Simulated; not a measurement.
# LaOF: what a change of crystal.symmetry, scf.algorithm does

Level of theory: PBEsol, no spin polarisation, scalar-relativistic; plane waves to 420 eV (PAW set soft_2), k-mesh 6×6×4. These are the settings of the reference run.

Cell:

```
La O F
1.0
     3.95082    0.00000    0.00000
     0.00000    3.95082    0.00000
     0.00000    0.00000    5.97501
La O F
2 2 2
Direct
  0.50000 0.00000 0.20851
  0.00000 0.50000 0.79149
  0.00000 0.00000 0.00000
  0.50000 0.50000 0.00000
  0.50000 0.00000 0.61367
  0.00000 0.50000 0.38633
```

The reference run of this cell is solved again as a single point with these keys changed:

| key | reference run | changed run |
| --- | --- | --- |
| crystal.symmetry | not typed | {detect: false} |
| scf.algorithm | not typed | direct_min |

Q: How far do the results move?

A: 

| quantity | reference run | changed run |
| --- | --- | --- |
| energy, changed less reference (meV an atom) | 0 | 0.0 |
| pressure (GPa) | 0.0 | 0.0 |
| largest force (eV/Å) | 0.00 | 0.00 |
| gap on the mesh (eV) | 4.28 | 4.28 |

The results hardly move, so these settings together matter little here, or the typed value is the one that the program takes anyway. It took 8 iterations.

Caveats: a single point, atoms not relaxed again; semilocal functionals make gaps too small and can close them.

Timing: of two timed runs behind this (inputs of 6 atoms), the shorter took 6.1 s of wall time and the longer 9.7 s, on 8 threads of Arm Neoverse V2. Of these: PBEsol cell relaxation, 6.1 s. Launch command: `dft run input.yaml --threads 8 --pin off --max-ram 14336MiB --backend cpu --events-out ev --progress --plain --runs-dir out`. The hosts were shared, and the program was a development build.
